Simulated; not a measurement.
# Which arrangement of a defect in wurtzite AlN is lowest?

Calculated with an electronic-structure code (density functional theory, PAW, plane waves); no spin–orbit coupling unless a column names it. Supercell Al48N49, charge −1, a = 9.341 Å, b = 10.787 Å, c = 9.967 Å, α = 90.00°, β = 90.00°, γ = 90.00°, the single k point (¼, ¼, ¼) without its symmetry partners. All starts hold the same atoms, so total energies compare directly. Each was relaxed with PBEsol in a fixed cell; other functionals are single points on PBEsol atoms.

Starts (places in fractions of the cell):
- start 1: N started in the widest void at (0.667, 0.500, 0.594)
- start 2: an added N started as a split pair with a N atom at (0.500, 0.583, 0.440)

Task: Which start is likely to end lowest, and by about how much?

Result: PBEsol: start 2, by 0.16 eV over the next; HSE06: start 2, by 0.16 eV over the next.

```csv
start,PBEsol energy above the lowest (eV),HSE06 energy above the lowest (eV),"moment (μB; PBEsol, HSE06)",nearest atoms at the end (Å)
start 1,0.16,0.16,0 (no spin),"N 1.51, Al 1.77, Al 1.89, Al 1.91"
start 2,0.00,0.00,0 (no spin),"N 1.52, Al 1.77, Al 1.88, Al 1.91"
```

The functionals agree on the lowest. The two lowest ends have the same neighbours, so their difference probably comes from their direction against the one k point and not from the structure. In start 1 an atom moved over 1.2 Å, so the end is another structure than the start's name says. All ends ran without spin; a pair of light atoms that share a site can have a triplet below.

Nearest atoms count from the first placed atom, else from the first vacant site. Each end is a point of small forces, not tested as a minimum, and a lower structure may exist that no start reached.

Wall times with 97 atoms in the input: PBEsol relaxation (2 runs), 5.4 to 49 s each; HSE06 single point (2 runs), 13 to 57 s each. They ran on one NVIDIA GB200 or H100 GPU, with 2 to 8 threads of AMD EPYC 7R13 or Arm Neoverse V2. Launch command of the longest: `dft run in.yaml --threads 2 --pin off --max-ram 30400MiB --runs-dir r --events-out ev --progress --plain --backend cuda --devices 0, --max-vram 18GiB`. The times give a sense of scale, and aren't a controlled comparison. The hosts were shared, and the program was a development build.
